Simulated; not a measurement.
MgO in the wurtzite structure at its r2SCAN geometry, run at 2 levels of theory. All values are calculated for a non-magnetic cell, which may be hypothetical.

The DDH-PBE0 input:
```yaml
crystal:
  lattice:
    - [3.2882171868, 1.0e-10, 0.0]
    - [-1.6441085934, 2.8476796169, 0.0]
    - [0.0, 0.0, 5.0343664111]
  atoms:
    - { symbol: Mg, position: [0.3333333333, 0.6666666667, -0.0098385153] }
    - { symbol: Mg, position: [0.6666666667, 0.3333333333, 0.4901614847] }
    - { symbol: O, position: [0.3333333333, 0.6666666667, 0.3848385153] }
    - { symbol: O, position: [0.6666666667, 0.3333333333, 0.8848385153] }
  host: atoms
kpoints:
  mp_grid: { grid: [6, 6, 4] }
  band_path:
    path:
      - [0.0, 0.0, 0.0]
      - [0.5, 0.0, 0.0]
      - [0.3333333333, 0.3333333333, 0.0]
      - [0.0, 0.0, 0.5]
      - [0.5, 0.0, 0.5]
      - [0.3333333333, 0.3333333333, 0.5]
    npoints: 1
hamiltonian:
  xc:
    exchange: pbe
    correlation: pbe
    exx: { coeff: inverse_dielectric }
scf:
  occupations: { method: fixed }
  n_extra_bands: 5
output:
  forces: true
  stress: true
  eigenvalues: true
```

Main results, then, where recorded, the levels near the gap in eV from the Fermi energy (columns number the bands from 0), one row a point of the path (Γ, M, K, A, L, H):
```
Crystal: 4 atoms, lattice volume = 47.141 Å³
Symmetry: 12 space group operations
Space group: P63mc (ITA 186)
```
```
ε∞ on k-mesh 6×6×4 of a primitive cell: xx 2.9724, yy 2.9724, zz 3.0696; 3/Tr ε∞, of that cell with its empty space = 0.33280200036429947
Basis set: ecut = 420 eV, 929 PW (Γ)
Bands: 21, of which v1, the nominal top of the filled ones, is band 16 counted from 1 (15 counted from 0)
k-points: 21 of 144 (time reversal used)
hybrid outer 1: dexx = +2.255e-2 eV, tail = 2.95e-4 eV
hybrid outer 2: dexx = +2.850e-6 eV, tail = 1.65e-7 eV, Δε = 4.34e-3 eV, ΔF = 1.18e-3 eV/Å
hybrid outer 3: dexx = +1.212e-9 eV, tail = 3.79e-10 eV, Δε = 8.89e-5 eV, ΔF = 2.84e-5 eV/Å
Free energy (F): -4989.127154 eV
Fermi energy:    2.840693 eV
--- Forces (eV/Å), atoms counted from 1 ---
  atom   1  Mg      0.00000      0.00000      0.00826
  atom   2  Mg      0.00000      0.00000      0.00826
  atom   3  O       0.00000      0.00000    -0.00828
  atom   4  O       0.00000      0.00000    -0.00828
--- Stress (GPa, compression-positive) ---
       -1.303519       0.000000       0.000000
        0.000000      -1.303519       0.000000
        0.000000       0.000000      -1.116195
  P = ⅓ Tr σ = -1.2411 GPa (-12.411 kbar)
```
```tsv
band_13	band_14	band_15	band_16	band_17	band_18
-0.403	-0.403	0.000	6.663	12.020	13.958
-1.354	-0.870	-0.527	11.193	11.416	12.747
-1.422	-1.291	-1.291	11.582	11.782	13.838
-0.592	-0.592	-0.592	9.297	9.297	16.838
-0.964	-0.776	-0.776	10.704	10.704	14.553
-2.252	-0.424	-0.424	11.885	11.885	13.490
```

DDH-PBE0 gives a direct gap of 6.66 eV at Γ.

Problem. Another run on the same cell gave
```
Basis set: ecut = 500 eV, 1153 PW (Γ)
Bands: 21, of which v1, the nominal top of the filled ones, is band 16 counted from 1 (15 counted from 0)
k-points: 21 of 144 (time reversal used)
hybrid outer 1: dexx = +3.802e-3 eV, tail = 4.85e-5 eV
hybrid outer 2: dexx = +2.342e-7 eV, tail = 7.82e-9 eV, Δε = 9.75e-4 eV, ΔF = 5.07e-4 eV/Å
Free energy (F): -4995.035169 eV
Fermi energy:    3.093512 eV
--- Forces (eV/Å), atoms counted from 1 ---
  atom   1  Mg      0.00000      0.00000      0.01021
  atom   2  Mg      0.00000      0.00000      0.01021
  atom   3  O       0.00000      0.00000    -0.01034
  atom   4  O       0.00000      0.00000    -0.01034
--- Stress (GPa, compression-positive) ---
       -2.373151       0.000000       0.000000
        0.000000      -2.373151       0.000000
        0.000000       0.000000      -2.195918
  P = ⅓ Tr σ = -2.3141 GPa (-23.141 kbar)
```
```tsv
band_13	band_14	band_15	band_16	band_17	band_18
-0.399	-0.399	0.000	6.301	11.719	13.583
-1.325	-0.846	-0.513	10.817	11.054	12.420
-1.396	-1.257	-1.257	11.210	11.393	13.527
-0.580	-0.580	-0.580	8.919	8.919	16.566
-0.942	-0.759	-0.759	10.342	10.342	14.230
-2.211	-0.410	-0.410	11.501	11.501	13.175
```
Which level of theory gave it?

Solution. It is r2SCAN0, judged by the exchange loop and the size of the gap (a near hybrid could fit too), on 6×6×4; the blocks that differ from the first input, but for the band path:
```yaml
hamiltonian:
  xc: r2scan0
```
(crystal.host left out)
The r2SCAN0 gap is direct at Γ: 6.30 eV. At this geometry r2SCAN0 finds -2.3 GPa, compression counted positive: its own equilibrium volume is smaller. (The program warns that its thresholds are loose for a hybrid's stress.)

Totals of different functionals can't be compared.

The meshes of the hybrids are coarse, so their gaps aren't converged to the digits shown.

Time and hardware: 6 timed runs behind this (inputs of 4 atoms) needed 9.6 s to 1.9 min of wall time each (median 61 s), on 2 threads of Arm Neoverse N1. For example: PBE band structure, 9.6 s; PBE relaxation, 42 s; r2SCAN relaxation, 48 s; r2SCAN0 single point, 94 s. Launch command: `dft run input.yaml --threads 2 --pin off --max-ram 2211MiB --backend cpu --events-out ev --progress --plain --runs-dir out`. This isn't a like-for-like benchmark. The machines were shared with other jobs. The program was a development build.
